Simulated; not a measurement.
# How the vibrations of Ga$_{2}$PN change with volume

The calculation used DFT PBEsol, scalar-relativistic, plane waves, PAW. Plane waves to 420 eV; Γ-centred k mesh 12×12×8; Fermi-Dirac smearing of 0.15 eV. No spin polarisation. Phonons by linear response, acoustic sum rule imposed.

Equilibrium structure at this level:
```
Ga P N
1.0
     3.50221    0.00000    0.00000
    -1.75111    3.03301    0.00000
     0.00000    0.00000    5.84619
Ga P N
2 1 1
Direct
  0.00000 0.00000 0.46573
  0.66667 0.33333 0.03948
  0.00000 0.00000 0.86902
  0.66667 0.33333 0.37378
```

The cell was built by swapping an element in a database structure (itself possibly hypothetical) and relaxing; it need not be the stable form of this composition. In a metal, frequencies depend on the k mesh and the smearing, soft modes most. Spin polarisation was left out, and a magnetic state may lie lower. A semilocal functional can close a gap that the real compound has.

Cells at 0.98 and 1.02 times the equilibrium volume were relaxed in shape and atoms as far as symmetry leaves them free; γ = −d ln ν / d ln V, modes matched by rank.

**Question.** Give the optical frequencies at Γ (cm⁻¹) at the three volumes and the mode Grüneisen parameters.

**Answer.**
| 0.98 V | V | 1.02 V | γ | degeneracy |
| --- | --- | --- | --- | --- |
| 89 | 91 | 92 | -1.01 | 2 |
| 256 | 250 | 245 | 1.07 | 1 |
| 384 | 370 | 355 | 1.93 | 2 |
| 393 | 382 | 374 | 1.24 | 2 |
| 408 | 397 | 386 | 1.40 | 1 |
| 576 | 564 | 553 | 1.00 | 1 |

**Question.** What pressures hold the two strained cells, and what bulk modulus follows?

**Answer.** 2.34 GPa at 0.98 V and -2.10 GPa at 1.02 V, so B = −dP/d ln V ≈ 111 GPa.

Wall times, where recorded: PBEsol cell relaxation (4 atoms), 19 s on 4 threads of AMD EPYC 7R43 (Zen 3); PBEsol fixed-volume relaxation (2 runs, 4 atoms), 2.6 to 2.7 min each on 2 threads of Intel Xeon at 2.5 GHz (Skylake/Cascade Lake); PBEsol phonon run (3 runs), 8.4 to 10 min each on 2 threads of Intel Xeon at 2.5 GHz (Skylake/Cascade Lake). Each time covers all that its run computed. The hosts were shared, so the times are rough. The program was a development build.
